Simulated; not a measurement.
Level: PBE, no spin polarisation; 420 eV; 8×8×8 Γ-centred mesh; gaussian occupations (width 0.0367 eV); the program, fixed geometry.

Computed maps in the lattice plane spanned by a (left to right, 6.12 Å, 19 points from zero) and b (bottom to top, 6.12 Å, 19 points from zero), 90° apart, at height 0.000 along c. The fields are smooth PAW ones with compensation charges, not the true ones near nuclei.

Valence density. Digits on a logarithmic scale: 0 up to 0.03 e/Å³, each further digit a factor of 1.6, 9 from 1.3 e/Å³ up:
```
9997654200002456799
9989986310013689989
6799998420024899997
5699998420024899996
4589997410014799985
2468874200002578864
1234442000000244432
0012210000000012210
0000000000000000000
0000000000000000000
0012210000000012210
1234442000000244432
2468875200002478864
4589997410014799985
5699998420024899996
6799998420024899997
9989986310013689989
9997654200002456799
9996542100001245699
```

ELF. Ten even steps from '0' (0.01) to '9' (0.81):
```
6412442000000234114
3139997300003799931
1298799510016997891
0497599610016995794
0499998400014899993
0279985200002589972
0035642000000246630
0001100000000011100
0000000000000000000
0000000000000000000
0001110000000001100
0036642000000246530
0279985200002589972
0399998410004899994
0497599610016995794
1198799610015997892
3139997300003799931
6411432000000244214
8631000000000000136
```

Q: The cell is Ba2NiF6. Which atoms lie within 0.2 Å of this plane, and where (fractions of a and b)?

A: F at (0.20, 0.20), F at (0.80, 0.80), F at (0.20, 0.80), F at (0.80, 0.20), Ni at (0.00, 0.00). The whole cell:
```
CELL_PARAMETERS angstrom
-3.05904 3.05904 4.32320
3.05904 -3.05904 4.32320
3.05904 3.05904 -4.32320
ATOMIC_POSITIONS crystal
F 0.19900 0.19900 0.00000
F 0.80100 0.80100 0.00000
F 0.19700 0.19700 0.39400
F 0.19700 0.80300 0.00000
F 0.80300 0.80300 0.60600
F 0.80300 0.19700 0.00000
Ba 0.75000 0.25000 0.50000
Ba 0.25000 0.75000 0.50000
Ni 0.00000 0.00000 0.00000
```

Origin: a known structure type with other elements, at an estimated volume, so it need not be a known compound. Caveats: no spin polarisation, so a magnetic state may lie lower; atoms or cell far from equilibrium.

Timing: the run behind this (9 atoms in its input) needed 72 s of wall time on one thread (processor not recorded). The program was a development build.
